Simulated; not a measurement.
The system is TaC.

```
CELL_PARAMETERS angstrom
3.05152 0.00000 0.00000
-1.52576 2.64269 0.00000
0.00000 0.00000 2.87834
ATOMIC_POSITIONS crystal
Ta 0.66667 0.33333 0.00000
C 0.33333 0.66667 0.50000
```

The cell was built by a generator and needn't be a form met in nature.

- Program: an electronic-structure code
- Task: relaxation of cell and atoms
- Functional: B3LYP
- Potentials or basis: built-in PAW
- Cutoff: 420 eV (not typed: the program's choice for these potentials)
- k mesh: 5 × 5 × 5
- Occupations: fermi-dirac, width 0.05 eV
- Spin: no spin polarisation

At the start: volume 11.61 Å³/atom.

Question: Where does the relaxation end?

Answer: It ends after 5 steps and the volume is 11.73 Å³/atom (+1.0 %); space group P-6m2 (No. 187, to 0.05 Å).

The path:
```csv
step,energy change (eV),largest force (eV/Å),volume (Å³)
1,0.0000,0.0000,23.21
2,-0.0039,0.0000,23.45
3,-0.0039,0.0000,23.45
4,-0.0039,0.0000,23.46
5,-0.0043,0.0000,23.46
```

Final structure:
```cif
data_structure
_symmetry_space_group_name_H-M 'P 1'
_symmetry_Int_Tables_number 1
_cell_length_a 3.0710
_cell_length_b 3.0710
_cell_length_c 2.8718
_cell_angle_alpha 90.000
_cell_angle_beta 90.000
_cell_angle_gamma 120.000
_cell_volume 23.46
loop_
_atom_site_label
_atom_site_type_symbol
_atom_site_fract_x
_atom_site_fract_y
_atom_site_fract_z
_atom_site_occupancy
Ta1 Ta 0.66667 0.33333 0.00000 1
C1 C 0.33333 0.66667 0.50000 1
```

Caveat: the k mesh is coarse (spacing up to 0.48 Å⁻¹), so the values aren't converged, least of all with exact exchange; the plane-wave basis is chosen anew once the cell has moved, so the energies of steps on either side of that aren't comparable; the PAW data sets come from PBE, with cores solved anew for the run's functional, which leaves a small shift of forces and pressure.

Cost: the B3LYP cell relaxation behind this (2 atoms in its input) needed 46 s on one NVIDIA H100 GPU, with 2 threads of AMD EPYC 7R13 (Zen 3). The host was shared, so the time is rough. The program was a development build.
